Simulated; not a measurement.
**What DFT gives for Te2Ru**

```yaml
crystal:
  lattice:
    - [6.35749, 0.00000, 0.00000]
    - [0.00000, 6.35749, 0.00000]
    - [0.00000, 0.00000, 4.39684]
  atoms:
    - { symbol: Ru, position: [0.00000, 0.00000, 0.00000] }
    - { symbol: Ru, position: [0.50000, 0.50000, 0.50000] }
    - { symbol: Te, position: [0.30580, 0.30580, 0.00000] }
    - { symbol: Te, position: [0.19420, 0.80580, 0.50000] }
    - { symbol: Te, position: [0.69420, 0.69420, 0.00000] }
    - { symbol: Te, position: [0.80580, 0.19420, 0.50000] }
```

Level: PBE, no spin polarisation; 420 eV; 6×6×8 Γ-centred mesh; fermi-dirac occupations (width 0.1 eV); the program, fixed geometry.

(1) Is it stable against the elements?

(2) Give the Bader charges.

(3) Is there a gap?

(4) Is the cell too large or too small?

(5) Which atom feels the largest force, and which way?

Origin: a known structure type with other elements, at an estimated volume, so it need not be a known compound.

Answers

(1) 0.14 eV an atom against the elements' usual phases (free molecules for gases, crystals otherwise, with no correction for O₂ or N₂), so at this geometry it isn't bound against them. Relaxing would lower it.

(2) Bader charges in e: Te -0.03, Ru +0.05. In the mean Ru gives up most and Te takes most.

(3) It is a metal, with about 5 states/eV a cell as the mean within 0.25 eV of the Fermi level, mostly Te p (51 %) and Ru d (45 %).

(4) The pressure is -9.5 GPa (compression positive), so with the atoms held at these fractions the cell would first shrink. The principal stresses -11.9, -8.2, -8.2 GPa differ, so its shape would change too.

(5) The largest is on Te3 (and as large on other atoms): 0.28 eV/Å, components (0.20, 0.20, 0.00). It makes 180° with the line to a nearest neighbour, Ru1 at 2.75 Å, pointing away from it.

Cost: the run behind this (6 atoms in its input) took 57 s (wall time) on one thread (processor not recorded). The program was a development build.
